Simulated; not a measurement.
# TiMo (Pm-3m) in the unnamed code: convergence with wavefunction cutoff

Aim: find how far wavefunction cutoff must go before the results for TiMo settle, at r2SCAN. This setting moves, with any that are tied to it; all else stays.

All numbers are computed with the unnamed code; they aren't measurements. Logs are shortened: lines on timing, memory, paths and dates and some standing lists are left out, and cuts for length are marked.

## (1) Starting point

It takes space group Pm-3m (No. 221, cubic). Conventional cell: a = 3.165 Å, b = 3.165 Å, c = 3.165 Å, α = 90.00°, β = 90.00°, γ = 90.00°. Ti (site symmetry m-3m) is surrounded by 8 Mo at 2.74 Å. Mo (site symmetry m-3m) has 8 Ti at 2.74 Å as nearest neighbours.

The cell was built by a generator and needn't be a form met in nature.

## (2) With wavefunction cutoff 400 eV

The input, input.yaml:

```yaml
crystal:
  lattice:
    - [3.16491, 0.0, 0.0]
    - [0.0, 3.16491, 0.0]
    - [0.0, 0.0, 3.16491]
  atoms:
    - { symbol: Ti, position: [0.5, 0.5, 0.5] }
    - { symbol: Mo, position: [0.0, 0.0, 0.0] }
hamiltonian:
  xc: r2scan
  pseudopotentials: { kind: paw, source: jth }
kpoints:
  mp_grid: { grid: [7, 7, 7] }
scf:
  occupations: { method: gaussian, width: 0.1 }
output:
  forces: true
  stress: true
  eigenvalues: true
basis:
  ecutwfc: "400 eV"
```

Potentials or basis: JTH PAW.

The run is started by

```bash
$ dft run input.yaml --threads 2 --pin off --max-ram 5632MiB --backend cpu --events-out ev --progress --plain --runs-dir out
```

The log of the run:

```text
Warning: basis.ecutwfc = 400 eV is below the records' recommended 1800 eV, and the density's cutoff is lower with it unless basis.ecutrho_ratio is high enough to keep the records' density cutoff: compare with a run at a higher cutoff
Warning: the checks of this Ti dataset prove no rule for summing its radial tables, as where they were carried onto another mesh than they were made on, and Gregory's rule is taken, under which a leading mesh point left out moves its sums only by what lay on the interval it spanned. That does not make them correct, and they differ from Quantum ESPRESSO's on this file; a re-export a fraction of a mesh step off can move them. hamiltonian.pseudopotentials.radial_quadrature: simpson_from_first_knot sums it by `pw.x`'s rule; on a PAW file no value gives `pw.x`'s numbers. What more to know: hamiltonian.pseudopotentials.radial_quadrature, in the input reference
Warning: the checks of this Mo dataset prove no rule for summing its radial tables, as where they were carried onto another mesh than they were made on, and Gregory's rule is taken, under which a leading mesh point left out moves its sums only by what lay on the interval it spanned. That does not make them correct, and they differ from Quantum ESPRESSO's on this file; a re-export a fraction of a mesh step off can move them. hamiltonian.pseudopotentials.radial_quadrature: simpson_from_first_knot sums it by `pw.x`'s rule; on a PAW file no value gives `pw.x`'s numbers. What more to know: hamiltonian.pseudopotentials.radial_quadrature, in the input reference
Warning: RAYON_NUM_THREADS=2 ignored (pool sized by the plan → 2); use --threads N
Engine: dft, aarch64-unknown-linux-gnu
Pseudopotentials: kind: paw
Pseudopotential: Ti, paw, valence charge 12, recommended cutoff 1230 eV (normal), Ti.paw
Pseudopotential: Mo, paw, valence charge 14, recommended cutoff 1800 eV (normal), Mo.paw
Functional definition: r2SCAN
  parameter k0 = 0.174
  parameter k1 = 0.065
  parameter a1 = 4.9479
  exchange = r2scan_x(k0 = k0, k1 = k1, a1 = a1)
  correlation = r2scan_c
Crystal: 2 atoms, lattice volume = 31.702 Å³
Basis set: ecut = 400 eV, 587 PW (Γ), exchange–correlation on 96×96×96 points (64 copies of the dense FFT grid, shifted against one another)
Bands: 17, of which v1, the nominal top of the filled ones, is band 13 counted from 1 (12 counted from 0)
Symmetry: 48 space group operations
Space group: Pm-3m (ITA 221), of the structure as read, at distance tolerance 3.2e-5 Å
k-points: 20 of 343
Non-local potential: Ti, projectors of the file, l = 0: 2, l = 1: 2, l = 2: 2
Non-local potential: Mo, projectors of the file, l = 0: 2, l = 1: 2, l = 2: 2
[... 18 lines left out ...]
SCF 1 converged in 9 iterations: F = -7466.939596 eV  dr2 = 1.50e-8
SCF converged after 9 iterations
Free energy (F): -7466.939596 eV
Harris-Foulkes:  -7466.939596 eV  (|F-HF|=1.20e-8)
Internal energy: -7466.920275 eV  (E = F + TS)
E sigma→0 (E₀):  -7466.929935 eV
Entropy (-TS):   -0.019321 eV (-9.661 meV/atom)
Fermi energy:    17.225360 eV
--- Per-component energies (eV) ---
  E_band       = -227.173890
  E_kinetic    = 477.490452
  E_local      = -1747.676599  (includes V_loc(G=0)·N_el)
  E_nonlocal   = 572.279490
  E_hartree    = 578.283828
  E_xc         = -184.570165
  E_vxc        = -258.125438  (∫ρ·V_xc dr)
  E_paw        = -4354.743944  (= ΣΔE_a)
  E_vpaw       = -446.697355  (= ΣTr[D̂ρ^β])
  E_aug_tail   = 0.000958  (compensation charges beyond the density's cutoff)
  E_vtau       = 18.990913  (kinetic-family band-sum trace: ∫τ·v_τ [+ j·A + Jᵃ·Aᵃ] dr)
  E_ewald      = -2807.513947
  E_core_change = -0.470347  (= ΣΔE_core)
  E_smearing   = -0.019321  (= −TS)
  E_closure    = 0.000000  (closes the sum)
  Σ components = -7466.939596   (vs F -7466.939596, Δ=0.00e0)
--- Forces (eV/Å), atoms counted from 1 ---
  atom   1  Ti     0.00000000    -0.00000000    -0.00000000
  atom   2  Mo    -0.00000000    -0.00000000    -0.00000000
  max |Σ_I F_I| component: 2.01e-29 eV/Å
--- Stress (GPa, compression-positive) ---
       -0.968061      -0.000000       0.000000
        0.000000      -0.968061       0.000000
        0.000000       0.000000      -0.968061
  P = ⅓ Tr σ = -0.9681 GPa (-9.681 kbar)
--- Band table (eV; the first three rows and the last of 20) ---
  k-point 0: bands = ["-44.8260", "-41.2785", "-18.1557", "-18.1557", "-18.1557", "-16.3351", "-16.3351", "-16.3351", "10.6141", "13.5152", "13.5152", "17.5919", "17.5919", "17.5919", "20.3626", "20.3626", "21.9854"]
  k-point 1: bands = ["-44.8202", "-41.2780", "-18.1919", "-18.1367", "-18.1367", "-16.3884", "-16.3500", "-16.3500", "11.0406", "13.7429", "13.8282", "17.5275", "17.5275", "17.7636", "19.9006", "20.5238", "21.1440"]
  k-point 2: bands = ["-44.8071", "-41.2769", "-18.2726", "-18.0926", "-18.0926", "-16.5064", "-16.3850", "-16.3850", "12.1699", "14.3943", "14.5214", "17.4324", "17.4324", "18.2546", "18.7513", "19.8121", "19.8121"]
  k-point 19: bands = ["-44.7538", "-41.2448", "-18.3141", "-18.2921", "-18.2921", "-16.5636", "-16.5636", "-16.5373", "14.8596", "15.1000", "15.1000", "16.6981", "16.7988", "16.7988", "20.6803", "20.6803", "21.0435"]
```

Run time: 0.93 s. Hardware: 2 threads of Arm Neoverse V2, shared host; peak memory 0.3 GiB.

What came out:

```
Free energy            : -7466.9396 eV
Pressure               : -1.0 GPa
Band gap on the k mesh : none (metal or under the smearing width)
```

## (3) With wavefunction cutoff 500 eV

Edit input.yaml of step 2 so:

```diff
@@ -20,2 +20,2 @@
 basis:
-  ecutwfc: "400 eV"
+  ecutwfc: "500 eV"
```

Potentials or basis: JTH PAW.

The run is started by

```bash
$ dft run input.yaml --threads 2 --pin off --max-ram 5632MiB --backend cpu --events-out ev --progress --plain --runs-dir out
```

Wall time 1 s (2 threads of Arm Neoverse V2, shared host); peak memory 0.3 GiB.

Results:

```yaml
Free_energy: -7466.9412 eV
Pressure: -1.0 GPa
Band_gap_on_the_k_mesh: none (metal or under the smearing width)
```

## (4) With wavefunction cutoff 600 eV

Edit input.yaml of step 3 so:

```diff
@@ -20,2 +20,2 @@
 basis:
-  ecutwfc: "500 eV"
+  ecutwfc: "600 eV"
```

The run is started by

```bash
$ dft run input.yaml --threads 2 --pin off --max-ram 5632MiB --backend cpu --events-out ev --progress --plain --runs-dir out
```

Wall time 1.5 s (2 threads of Arm Neoverse V2, shared host); peak memory 0.33 GiB.

What came out:

- Free energy: -7466.9430 eV
- Pressure: -1.0 GPa
- Band gap on the k mesh: none (metal or under the smearing width)

## (5) With wavefunction cutoff 700 eV

Edit input.yaml of step 4 so:

```diff
@@ -20,2 +20,2 @@
 basis:
-  ecutwfc: "600 eV"
+  ecutwfc: "700 eV"
```

The run is started by

```bash
$ dft run input.yaml --threads 2 --pin off --max-ram 5632MiB --backend cpu --events-out ev --progress --plain --runs-dir out
```

It took 1.8 s on 2 threads of Arm Neoverse V2, shared host; peak memory 0.37 GiB.

Results:

| Property | Result |
| --- | --- |
| Free energy | -7466.9496 eV |
| Pressure | -1.0 GPa |
| Band gap on the k mesh | none (metal or under the smearing width) |

## (6) With wavefunction cutoff 850 eV

Edit input.yaml of step 5 so:

```diff
@@ -20,2 +20,2 @@
 basis:
-  ecutwfc: "700 eV"
+  ecutwfc: "850 eV"
```

Potentials or basis: JTH PAW.

The run is started by

```bash
$ dft run input.yaml --threads 2 --pin off --max-ram 5632MiB --backend cpu --events-out ev --progress --plain --runs-dir out
```

Wall time 2 s (2 threads of Arm Neoverse V2, shared host); peak memory 0.41 GiB.

It converged, with:

```
Free energy            : -7466.9565 eV
Pressure               : -1.0 GPa
Band gap on the k mesh : none (metal or under the smearing width)
```

## (7) With wavefunction cutoff 1000 eV

Edit input.yaml of step 6 so:

```diff
@@ -20,2 +20,2 @@
 basis:
-  ecutwfc: "850 eV"
+  ecutwfc: "1000 eV"
```

The run is started by

```bash
$ dft run input.yaml --threads 2 --pin off --max-ram 5632MiB --backend cpu --events-out ev --progress --plain --runs-dir out
```

Wall time 2.9 s (2 threads of Arm Neoverse V2, shared host); peak memory 0.49 GiB.

It converged, with:

| Quantity | Value |
| --- | --- |
| Free energy | -7466.9601 eV |
| Pressure | -1.0 GPa |
| Band gap on the k mesh | none (metal or under the smearing width) |

## (8) With wavefunction cutoff 1200 eV

Edit input.yaml of step 7 so:

```diff
@@ -20,2 +20,2 @@
 basis:
-  ecutwfc: "1000 eV"
+  ecutwfc: "1200 eV"
```

The run is started by

```bash
$ dft run input.yaml --threads 2 --pin off --max-ram 5632MiB --backend cpu --events-out ev --progress --plain --runs-dir out
```

It took 3.1 s on 2 threads of Arm Neoverse V2, shared host; peak memory 0.5 GiB.

The run converged. Its results:

```yaml
Free_energy: -7466.9635 eV
Pressure: -1.1 GPa
Band_gap_on_the_k_mesh: none (metal or under the smearing width)
```

## (9) With wavefunction cutoff 1400 eV

Edit input.yaml of step 8 so:

```diff
@@ -20,2 +20,2 @@
 basis:
-  ecutwfc: "1200 eV"
+  ecutwfc: "1400 eV"
```

Potentials or basis: JTH PAW.

The run is started by

```bash
$ dft run input.yaml --threads 2 --pin off --max-ram 5632MiB --backend cpu --events-out ev --progress --plain --runs-dir out
```

Run time: 4.2 s. Hardware: 2 threads of Arm Neoverse V2, shared host; peak memory 0.6 GiB.

Results (log left out):

| Quantity | Value |
| --- | --- |
| Free energy | -7466.9653 eV |
| Pressure | -1.1 GPa |
| Band gap on the k mesh | none (metal or under the smearing width) |

## (10) With wavefunction cutoff 1700 eV

Edit input.yaml of step 9 so:

```diff
@@ -20,2 +20,2 @@
 basis:
-  ecutwfc: "1400 eV"
+  ecutwfc: "1700 eV"
```

The run is started by

```bash
$ dft run input.yaml --threads 2 --pin off --max-ram 5632MiB --backend cpu --events-out ev --progress --plain --runs-dir out
```

It took 4.9 s on 2 threads of Arm Neoverse V2, shared host; peak memory 0.75 GiB.

The run converged. Its results:

| Property | Result |
| --- | --- |
| Free energy | -7466.9665 eV |
| Pressure | -1.1 GPa |
| Band gap on the k mesh | none (metal or under the smearing width) |

## (11) Summary

| wavefunction cutoff | energy less the tightest run, at zero smearing (meV/atom) | pressure (GPa) | SCF cycles | CPU time (s) | peak memory (GiB) |
| --- | --- | --- | --- | --- | --- |
| 400 eV | 13.43 | -0.97 | 9 | 1.7 | 0.3 |
| 500 eV | 12.64 | -0.98 | 9 | 1.9 | 0.3 |
| 600 eV | 11.73 | -0.97 | 9 | 2.9 | 0.33 |
| 700 eV | 8.43 | -0.99 | 9 | 3.4 | 0.37 |
| 850 eV | 4.97 | -1.02 | 9 | 3.8 | 0.41 |
| 1000 eV | 3.17 | -1.04 | 9 | 5.5 | 0.49 |
| 1200 eV | 1.47 | -1.06 | 9 | 6 | 0.5 |
| 1400 eV | 0.56 | -1.06 | 9 | 8.1 | 0.6 |
| 1700 eV | 0.00 | -1.06 | 9 | 9.6 | 0.75 |

Against the tightest run, the energy stays within 1 meV/atom from 1400 eV on; the pressure stays within 0.1 GPa from 400 eV on. The tightest run that finished is the yardstick and may itself not be fully converged.

Caveats: the cutoff lies under the one recommended for these potentials.
